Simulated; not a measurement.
GeSnHF as a chair-type functionalised monolayer at its r2SCAN geometry, run at 2 levels of theory. No spin polarisation and no zero-point or thermal motion; the cell was built from a prototype and may be hypothetical.

The r2SCAN input:
```yaml
crystal:
  lattice:
    - [4.4213467264, 0.0, 0.0]
    - [-2.2106733632, 3.828998584, 0.0]
    - [0.0, 0.0, 32.065866664]
  atoms:
    - { symbol: Ge, position: [0.3333333333, 0.6666666667, 0.3229766939] }
    - { symbol: Sn, position: [0.6666666667, 0.3333333333, 0.3020800467] }
    - { symbol: H, position: [0.3333333333, 0.6666666667, 0.3711485348] }
    - { symbol: F, position: [0.6666666667, 0.3333333333, 0.2423297817] }
  periodic: [true, true, false]
kpoints:
  mp_grid: { grid: [6, 6, 1] }
  band_path:
    path: [[0.0, 0.0, 0.0], [0.5, 0.0, 0.0], [0.3333333333, 0.3333333333, 0.0]]
    npoints: 1
hamiltonian:
  xc: r2scan
scf:
  occupations: { method: fixed }
  n_extra_bands: 5
output:
  forces: true
  stress: true
  eigenvalues: true
  write_density: true
  write_potential: true
  elf: true
  volumetric_format: npy
```

Main results, then, where recorded, the levels near the gap in eV from the Fermi energy (columns number the bands from 0), one row a point of the path (Γ, M, K):
```
Crystal: 4 atoms, lattice volume = 542.854 Å³
Symmetry: 6 space group operations
Space group: P3m1 (ITA 156)
```
```
Basis set: ecut = 500 eV, 13641 PW (Γ)
k-points: 7 of 36 (time reversal used)
SCF converged after 8 iterations
Free energy (F): -11166.802943 eV
Fermi energy:    -6.395844 eV
--- Forces (eV/Å), atoms counted from 1 ---
  atom   1  Ge      0.00000      0.00000      0.00112
  atom   2  Sn      0.00000      0.00000      0.00247
  atom   3  H       0.00000      0.00000    -0.00091
  atom   4  F       0.00000      0.00000    -0.00204
--- 2D stress c σ (N/m, compression-positive) ---
       -0.001560       0.000000       0.000000
        0.000000      -0.001560       0.000000
        0.000000       0.000000       0.000000
  P = ½ c Tr σ = -0.0016 N/m
```
```tsv
band_14	band_15	band_16	band_17	band_18	band_19	band_20
-3.387	-3.287	0.000	0.000	0.583	3.463	4.234
-3.644	-3.507	-2.704	-1.240	1.957	3.751	5.468
-3.824	-3.721	-2.642	-2.352	4.004	5.484	5.691
```

The r2SCAN gap is direct at Γ: 0.58 eV.

Question: In the first input these blocks are replaced (the band path and keys that only write files left aside):
```yaml
hamiltonian:
  xc: pbe0
```
What comes out?

Answer:
```
Basis set: ecut = 420 eV, 10697 PW (Γ)
k-points: 7 of 36 (time reversal used)
Exchange kernel: α = 0.2500, full range, Wigner–Seitz truncation, v(0) = 24801.7905 eV·Å³, q-mesh 6×6×1
hybrid outer 1: dexx = +1.836e-2 eV, tail = 7.24e-5 eV
hybrid outer 2: dexx = +2.458e-6 eV, tail = 5.13e-8 eV, Δε = 3.56e-3 eV, ΔF = 1.28e-2 eV/Å
hybrid outer 3: dexx = +7.954e-10 eV, tail = 5.10e-10 eV, Δε = 1.02e-4 eV, ΔF = 7.00e-5 eV/Å
hybrid SCF converged: 3 outer / 16 inner (+6 warm-up)
Free energy (F): -11147.145091 eV
Fermi energy:    -6.986164 eV
--- Forces (eV/Å), atoms counted from 1 ---
  atom   1  Ge      0.00000      0.00000    -0.01932
  atom   2  Sn      0.00000      0.00000    -0.12956
  atom   3  H       0.00000      0.00000      0.05926
  atom   4  F       0.00000      0.00000      0.08982
--- 2D stress c σ (N/m, compression-positive) ---
       -0.033949       0.000000       0.000000
        0.000000      -0.033949       0.000000
        0.000000       0.000000       0.000000
  P = ½ c Tr σ = -0.0339 N/m
```
```tsv
band_14	band_15	band_16	band_17	band_18	band_19	band_20
-4.327	-3.753	0.000	0.000	1.533	4.506	5.381
-4.420	-4.328	-3.164	-1.363	2.980	4.827	6.509
-4.531	-4.406	-3.074	-2.703	5.128	6.430	6.828
```
The PBE0 gap is direct at Γ: 1.53 eV. The mean stress, 0.0 N/m, is small, and the program warns that its thresholds are loose for a hybrid's stress.

Totals of different functionals can't be compared.

The runs are scalar-relativistic, without spin-orbit coupling.

The meshes of the hybrids are coarse, so their gaps aren't converged to the digits shown.

For some runs the program warns that the potential is rough where the density is thin, which bears on empty states near the vacuum.

Wall time of the runs with 4 atoms in the input: PBE band structure, 16 s; r2SCAN single point, 22 s; PBE relaxation, 48 s; r2SCAN relaxation, 98 s; PBE0 single point, 9.1 min. They ran on 4 threads of AMD EPYC 7R43 (Zen 3). Launch command: `dft run input.yaml --threads 4 --pin off --max-ram 5529MiB --backend cpu --events-out ev --progress --plain --runs-dir out`. This isn't a like-for-like benchmark. The hosts were shared, so the times are rough. The program was a development build.
